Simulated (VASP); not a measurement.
Here is a VASP 6.6.1 calculation.

The input INCAR:

```
ALGO = Normal
EDIFF = 1E-6
EDIFFG = -0.04
ENCUT = 600
GGA = PE
IBRION = 2
ISIF = 3
ISMEAR = 0
LASPH = True
LCHARG = False
LREAL = False
LWAVE = False
NELM = 100
NSW = 90
PREC = Accurate
SIGMA = 0.1
```

The input KPOINTS:

```
k-points
0
Gamma
  4 4 4
```

File POSCAR:

```
SnTe2
1.0
    3.1358370000     -3.1358370000      0.0000000000
    3.1358370000      3.1358370000      0.0000000000
    0.0000000000      0.0000000000      4.8077152900
Sn Te
1 2
Direct
    0.0000000000      0.0000000000      0.5000000000
    0.7500000000      0.2500000000      0.0000000000
    0.2500000000      0.7500000000      0.0000000000
```

Potentials or basis: VASP PAW PBE potentials, release 64 (Sn_d, Te).

Launch:

```console
$ cat potpaw_PBE.64/Sn_d/POTCAR potpaw_PBE.64/Te/POTCAR > POTCAR
$ mpirun -np 1 vasp_std > vasp.out
```

Question: Predict the relaxed volume.

Answer: 37.01 Å³/atom.

Question: What does it give for the space group after relaxing (to 0.05 Å)?

Answer: Cmmm (No. 65).

Question: What does it give for the relaxed cell?

Answer: a = 4.559 Å, b = 4.559 Å, c = 5.374 Å, α = 90.00°, β = 90.00°, γ = 96.13°.

Question: What does it give for the band gap on the k mesh?

Answer: None (metal or under the smearing width).

Step by step:
| step | energy change (eV) | largest force (eV/Å) | pressure (GPa) | volume (Å³) |
| --- | --- | --- | --- | --- |
| 1 | 0.0000 | 1.1145 | 9.40 | 94.55 |
| 2 | -0.6092 | 0.2128 | -2.44 | 121.82 |
| 3 | -0.6540 | 0.0132 | -0.71 | 114.17 |
| 4 | -0.7712 | 0.0292 | -0.64 | 113.28 |
| 5 | -0.7730 | 0.0376 | -0.58 | 113.18 |
| 6 | -0.7731 | 0.0399 | -0.57 | 113.15 |
| 7 | -0.7780 | 0.0240 | 0.05 | 111.03 |

Caveat: the volume moved by over 15 % at a fixed basis, so the end points are rough. The run has no spin-orbit coupling, so splittings on Te are missing.

The PBE cell relaxation behind this (3 atoms in its input) took 2 min of wall time on one MPI rank of Intel Xeon Platinum 8259CL (Skylake/Cascade Lake). The host was shared with other jobs.
